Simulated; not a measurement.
# CaAl₂Ge₂: Core-level photoemission

Cell: a COD entry whose atoms were relaxed with PBE, the cell held, repeated to a supercell; a hole's nearest image is 7.2 Å away.

Space group P-3m1 (No. 164); a = 4.1759, c = 7.1767 Å, γ = 120.00°.

| site | Wyckoff | site symmetry | x | y | z |
| --- | --- | --- | --- | --- | --- |
| Ca1 | 1a | -3m. | 0.0000 | 0.0000 | 0.0000 |
| Al4 | 2d | 3m. | 0.6667 | 0.3333 | 0.6278 |
| Ge10 | 2d | 3m. | 0.6667 | 0.3333 | 0.2588 |

One atom of each set is listed; the run and its k-mesh use a cell of 15 atoms with edges of 7.23, 7.23, 7.18 Å.

All values are calculated (DFT, PBE, plane waves and PAW, scalar-relativistic, 420 eV cutoff, Γ-centred 4×4×4 k-points, Fermi–Dirac smearing 0.05 eV), not measured.

Each value is a total-energy difference between the cell with one core hole and the ground state (ΔSCF), counted from the Fermi energy. 

**Question.** Give the Ca 2p, Al 2p, Ge 3d lines of each distinct site.

**Answer.** 

```
 line  atom                          first shell  E_B (eV)  j = l + ½ / j = l − ½ (eV)
Ca 2p     1                       6 Ge at 3.04 Å     345.2               344.1 / 347.6
Al 2p     4  4 Ge at 2.54–2.65 Å, 3 Al at 3.03 Å      73.6                 73.4 / 73.8
Ge 3d    10  4 Al at 2.54–2.65 Å, 3 Ca at 3.04 Å      29.0                 28.8 / 29.3
```

For p, d and f shells E_B is the weighted mean of the two lines, whose splitting comes from the free atom's Dirac orbitals.

Absolute PBE values can be off by an eV or more. Multiplets, satellites and widths aren't calculated.

Hardware: 1 thread of Intel Xeon Processor @ 2.50GHz (Skylake/Cascade Lake) (x86_64; 62 cores open to the job, memory cap 3.0 GiB, no GPU), a shared host with a load of 0.9 a core. Wall time 10 min, CPU time 8.3 min, peak memory 1 GiB.
